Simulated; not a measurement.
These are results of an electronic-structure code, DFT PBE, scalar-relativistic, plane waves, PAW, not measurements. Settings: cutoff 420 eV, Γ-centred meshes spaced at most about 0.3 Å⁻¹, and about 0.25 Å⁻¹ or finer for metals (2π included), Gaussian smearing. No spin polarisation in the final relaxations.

All energies are static (0 K, no zero-point motion).

Compare these two cells of Ga2As, each relaxed at this level.

A.

```cif
data_structure
_symmetry_space_group_name_H-M 'Fd-3m:1'
_symmetry_Int_Tables_number 227
_cell_length_a 7.7996
_cell_length_b 7.7996
_cell_length_c 7.7996
_cell_angle_alpha 90.000
_cell_angle_beta 90.000
_cell_angle_gamma 90.000
_cell_volume 474.48
loop_
_atom_site_label
_atom_site_type_symbol
_atom_site_symmetry_multiplicity
_atom_site_Wyckoff_symbol
_atom_site_fract_x
_atom_site_fract_y
_atom_site_fract_z
_atom_site_occupancy
Ga1 Ga 16 c 0.12500 0.12500 0.12500 1
As1 As 8 b 0.00000 0.00000 0.50000 1
```

B.

```cif
data_structure
_symmetry_space_group_name_H-M 'Pn-3m:1'
_symmetry_Int_Tables_number 224
_cell_length_a 5.7492
_cell_length_b 5.7492
_cell_length_c 5.7492
_cell_angle_alpha 90.000
_cell_angle_beta 90.000
_cell_angle_gamma 90.000
_cell_volume 190.03
loop_
_atom_site_label
_atom_site_type_symbol
_atom_site_symmetry_multiplicity
_atom_site_Wyckoff_symbol
_atom_site_fract_x
_atom_site_fract_y
_atom_site_fract_z
_atom_site_occupancy
Ga1 Ga 4 b 0.25000 0.25000 0.25000 1
As1 As 2 a 0.00000 0.00000 0.00000 1
```

Question: Which is lower in energy, and by how much?

Answer: A is lower, by 0.30 eV/atom. A has the cubic Laves (C15) type, space group Fd-3m (No. 227), 19.8 Å³/atom and no gap on its mesh; B has the cuprite type, space group Pn-3m (No. 224), 31.7 Å³/atom and no gap. Counting As atoms around Ga (those within 1.25 times the shortest such distance or 1.15 times the sum of covalent radii; the shortest distance is added where it is long for a bond), A has Ga 6 from 3.2 Å and B has Ga 2. The denser one is the lower, and pressure would at first widen the difference. Even the lower one lies +0.30 eV/atom against the reference forms of the elements (uncorrected), so neither is stable at this level. Both come from invented guesses. A third cell relaxed alike, in C2/m, lies 0.33 eV/atom below the lower of the two.

Cells relaxed within their symmetry can be saddle points.

Cost: 3 of the runs behind this (PBE cell relaxation; inputs of 6 atoms) needed 15 s to 2.6 min of wall time each, on one thread of AMD EPYC 9R45 (Zen 5). Launch command: `dft run input.yaml --threads 1 --pin off --max-ram 2560MiB --backend cpu --events-out ev --progress --plain --runs-dir out`. The hosts were shared, so the times are rough. The program was a development build.
